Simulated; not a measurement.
## Structure relaxation of Cs2ZrF6

The calculation used an electronic-structure code, DFT PBE, scalar-relativistic, plane waves, PAW. Cutoff 420 eV, Γ-centred k mesh, Gaussian smearing, no spin polarisation in the final step.

Cs2ZrF6 was placed on the sites of a reported Li2ZrF6 cell (P-31m, No. 162), with Cs in place of Li, at a guessed volume.

```xyz
9
Lattice="5.9922 0.0000 0.0000 -2.9961 5.1894 0.0000 0.0000 0.0000 5.6071" Properties=species:S:1:pos:R:3 pbc="T T T"
Cs    0.0000    3.4596    2.8036
Cs    2.9961    1.7298    2.8036
Zr    0.0000    0.0000    0.0000
F     1.9954    0.0000    1.3457
F    -0.9977    1.7281    1.3457
F     1.9984    3.4613    1.3457
F    -1.9984    3.4613    4.2614
F     3.9968    0.0000    4.2614
F     0.9977    1.7281    4.2614
```

Cell and atoms relax at zero pressure; the relaxation can't lower the symmetry of the start. After a coarse first stage the cell is made exact in the group found at 0.06 Å.

Energies over the elements count from the elements' standard structures at the same level (F₂ as a molecule), with no empirical corrections.

(1) What does it relax into?

(2) What are its volume, energy, density and gap?

## Answers

(1) It keeps P-31m (No. 162). Conventional cell: a = 6.826 Å, c = 5.365 Å. Cs has 6 F at 3.04 Å; Zr is coordinated by 6 F at 2.04 Å; F is coordinated by 1 Zr at 2.04 Å.

Space group P-31m (No. 162). a = 6.826 Å, b = 6.826 Å, c = 5.365 Å, α = 90.00°, β = 90.00°, γ = 120.00°
```csv
atom,site,symmetry,x,y,z
Cs,2d,3.2,0.3333,0.6667,0.5000
Zr,1a,-3.m,0.0000,0.0000,0.0000
F,6k,..m,0.2466,0.0000,0.2134
```

(2) The volume per atom is 24.05 Å³, the density is 3.61 g/cm³ and the energy over the elements is -3.396 eV/atom. The gap on the 6×6×4 mesh is 6.66 eV.

The final run used a 6×6×4 mesh on its 9-atom cell and 0.02 eV smearing. A structure relaxed within its symmetry needn't be a true minimum.

Cost: 3 runs of about 1.2 core-minutes in all, on Intel Xeon 6975P-C (Granite Rapids) (shared hosts).